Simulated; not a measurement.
**GePt: Electric field gradients**

The cell is an entry of the Crystallography Open Database (COD) whose atoms were relaxed with PBE, the cell held.

```
CELL_PARAMETERS angstrom
5.73200 0.00000 0.00000
0.00000 3.70100 0.00000
0.00000 0.00000 6.08800
ATOMIC_POSITIONS crystal
Ge 0.81677 0.75000 0.58789
Ge 0.18323 0.25000 0.41211
Ge 0.68323 0.25000 0.08789
Ge 0.31677 0.75000 0.91211
Pt 0.99807 0.75000 0.19023
Pt 0.00193 0.25000 0.80977
Pt 0.50193 0.25000 0.69023
Pt 0.49807 0.75000 0.30977
```

Atom numbers follow the list; atoms alike are taken as one site, whose name carries the number of the first.

The numbers come from a DFT calculation (PBE, plane waves and PAW, with spin–orbit coupling, 420 eV cutoff, Γ-centred 8×13×8 k-points, Fermi–Dirac smearing 0.05 eV).

V_zz is the principal component of the electric field gradient with the largest magnitude, η = (V_xx − V_yy)/V_zz and C_Q = eQV_zz/h. Directions are in the Cartesian axes of the cell vectors above, for the atom listed; none is given where the gradient is under 0.02 or η is above 0.95.

| site | first atom | first shell | V_zz (10²¹ V/m²) | η | direction of V_zz (x, y, z) |
| --- | --- | --- | --- | --- | --- |
| Ge | 1 | 6 Pt at 2.49–2.66 Å, 2 Ge at 3.00 Å | 6.71 | 0.98 | – |
| Pt | 5 | 6 Ge at 2.49–2.66 Å, 4 Pt at 2.96 Å | 3.85 | 0.41 | 0.00 1.00 0.00 |

At this cell the PBE pressure is 7 GPa, so with PBE the cell would grow if it were relaxed. With no gap above 0.1 eV, as in a metal, the gradients can converge slowly in k. Where η is near 1 the sign of V_zz means little.

Run time: the run behind this (8 atoms in its input) took 20 min of wall time on one thread of Intel Xeon 6975P-C (Granite Rapids), with a peak memory of 3 GiB. The command was `dft run input.yaml --threads 1 --pin off --max-ram 3072MiB --backend cpu --events-out ev --progress --plain --runs-dir out`. The host was shared, so the time is rough. The program was a development build.
